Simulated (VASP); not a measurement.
Wanted: the native input for a VASP 6.6.1 run.

| Item | Value |
| --- | --- |
| Task | single point |
| Functional | PBE |
| Potentials or basis | VASP PAW PBE potentials, release 64 (La, As) |
| Cutoff | 520 eV |
| k mesh | 6 × 6 × 6 |
| Occupations | fermi-dirac, width 0.02 eV |
| Spin | no spin polarisation |
| Dipole correction | no |
| Further INCAR settings | ALGO = Normal; EDIFF = 1e-07; NBANDS = 15 |

The structure of LaAs lies in POSCAR:

```
LaAs
1.0
    0.0000000000      3.1020290133      3.1020290133
    3.1020290133      0.0000000000      3.1020290133
    3.1020290133      3.1020290133      0.0000000000
La As
1 1
Direct
    0.0000000000      0.0000000000      0.0000000000
    0.5000000000      0.5000000000      0.5000000000
```

The cell was built by a generator and needn't be a form met in nature.

The input as run:

INCAR

```
ALGO     = Normal         # electronic algorithm
EDIFF    = 1E-7           # SCF threshold, eV
ENCUT    = 520            # plane-wave cutoff, eV
GGA      = PE             # functional
ISIF     = 2              # what is computed and relaxed
ISMEAR   = -1             # smearing method
LASPH    = True           # aspherical terms in the spheres
LCHARG   = True           # write CHGCAR
LELF     = True           # ELF
LREAL    = False          # projectors in reciprocal space
LVHAR    = True         
LWAVE    = False          # write WAVECAR
NBANDS   = 15             # bands
NELM     = 60             # most SCF steps
PREC     = Accurate       # precision mode
SIGMA    = 0.02           # smearing width, eV
```

KPOINTS

```
k-points
0
Gamma
  6 6 6
```

Potentials or basis: VASP PAW PBE potentials, release 64 (La, As).

Launch:

```sh
$ cat potpaw_PBE.64/La/POTCAR potpaw_PBE.64/As/POTCAR > POTCAR
$ mpirun -np 1 vasp_std > vasp.out
```

Results of the run:

```yaml
Pressure: -0.3 GPa
Band_gap_on_the_k_mesh: none (metal or under the smearing width)
```

It took 22 s on 1 thread of Intel(R) Xeon(R) Platinum 8488C (Sapphire Rapids) (shared host), peak memory 0.21 GiB.
